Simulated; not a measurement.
One structure, 3 elements: V3Sb, Nb3Sb, Ta3Sb

Plane-wave DFT with scalar-relativistic PAW potentials, cutoff 420 eV, Γ-centred meshes chosen by cell and gap, Gaussian smearing with energies taken to zero width. Every cell was relaxed (cell and atoms) in a run of its own, within the symmetry of its start. Functional: PBE.

All members share space group Fm-3m and the same sites; only the element on one set of sites changes (V, Nb, Ta). Members needn't be the stable form of their composition. Energies over the elements, where given, are against the elements' standard states in the same functional (H₂, N₂, O₂ and halogens uncorrected, Hg as a solid). The first member:

Space group Fm-3m (No. 225). a = 6.251 Å, b = 6.251 Å, c = 6.251 Å, α = 90.00°, β = 90.00°, γ = 90.00°
```csv
atom,site,symmetry,x,y,z
V,4b,m-3m,0.5000,0.0000,0.0000
V,8c,-43m,0.2500,0.7500,0.7500
Sb,4a,m-3m,0.0000,0.0000,0.0000
```

```tsv
compound	V (Å³/atom)	a (Å)	energy over elements (eV/atom)	largest moment (μB)
V3Sb	15.27	6.251	0.004	1.10
Ta3Sb	18.85	6.706	0.235	no spin
```

Q: Predict the member with Nb.

A: V (Å³/atom) 18.70, a (Å) 6.689, energy over elements (eV/atom) 0.010, largest moment (μB) no spin. Interpolating linearly in period between V and Ta would give 17.06 Å³/atom (8.8 % too small), with 0.120 eV/atom over the elements. Over the whole series the volume grows at each step down the group; all are metallic on the mesh; none is bound against its elements in this structure, and V comes closest, though by under 10 meV/atom, near what separate runs resolve. Ta is hardly larger than Nb here (18.85 against 18.70 Å³/atom), as one expects from the lanthanide contraction and relativistic shrinking of 6s.

Spin-orbit coupling is left out, which matters for the bands of heavy elements. Magnetic cells started from one order each; another order can shift an energy by tens of meV per atom.

Cost: 7 timed runs behind this needed 4.7 s to 2.1 min of wall time each (median 18 s), on one thread of various Arm Neoverse and Intel Xeon processors (where recorded). Launch command of the longest: `dft run input.yaml --threads 1 --pin off --max-ram 2560MiB --backend cpu --events-out ev --progress --plain --runs-dir out`. Some hosts were shared, so the times are rough. The program was a development build.
